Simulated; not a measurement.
Stability checks on a candidate for TaTi5N6

The structure comes from a generated guess, relaxed at this level; another structure or a mixture of phases may lie lower.

Level of theory: DFT PBE, scalar-relativistic, plane waves, PAW. The final run on the 12-atom cell used 420 eV, a Γ-centred 12×12×4 mesh, 0.10 eV smearing and no spin polarisation.

```xyz
12
Lattice="3.0192 0.0000 0.0000 -1.5096 2.6147 0.0000 0.0000 0.0000 14.8797" Properties=species:S:1:pos:R:3 pbc="T T T"
Ti    0.0000    0.0000    0.0000
Ti    1.5096    0.8716    2.4441
Ti    0.0000    1.7431    4.8814
Ti    1.5096    0.8716    9.9983
Ti    0.0000    1.7431   12.4356
Ta    0.0000    0.0000    7.4398
N     1.5096    0.8716   13.6590
N     0.0000    1.7431    1.2207
N     0.0000    0.0000    3.6708
N     1.5096    0.8716    6.1166
N     0.0000    1.7431    8.7630
N     0.0000    0.0000   11.2089
```

Formation energies are uncorrected and refer to the elements' standard structures at the same level (N₂ as a molecule).

Problem. These tests were run: energy against the elements; random kick, then relaxation without symmetry; phonons at Γ. What do they show?

Solution.

```json
{"test": "energy against the elements", "result": "−1.58 eV/atom"}
{"test": "random kick, then relaxation without symmetry", "result": "returns"}
{"test": "phonons at Γ", "result": "lowest optical mode 93 cm⁻¹"}
```

It fails none of these tests. Whether a mixture of other phases lies lower isn't tested here. Phonons away from Γ weren't computed.

These runs have no spin–orbit coupling, which can matter for Ta. The kick test ran on a coarse mesh. The run for the phonons used a 12×12×4 k mesh and Fermi–Dirac smearing of 0.15 eV.

Wall-clock times, where recorded: PBE single point (12 atoms), 18 s; PBE cell relaxation (3 runs, 12 atoms), 25 to 95 s each; PBE phonon run, 21 min. They ran on 4 threads of Intel Xeon at 2.5 GHz (Skylake/Cascade Lake). Launch command: `dft run input.yaml --threads 4 --pin off --max-ram 8192MiB --backend cpu --events-out ev --progress --plain --runs-dir out`. The times give a sense of scale, and aren't a controlled comparison. The hosts were shared, and the program was a development build.
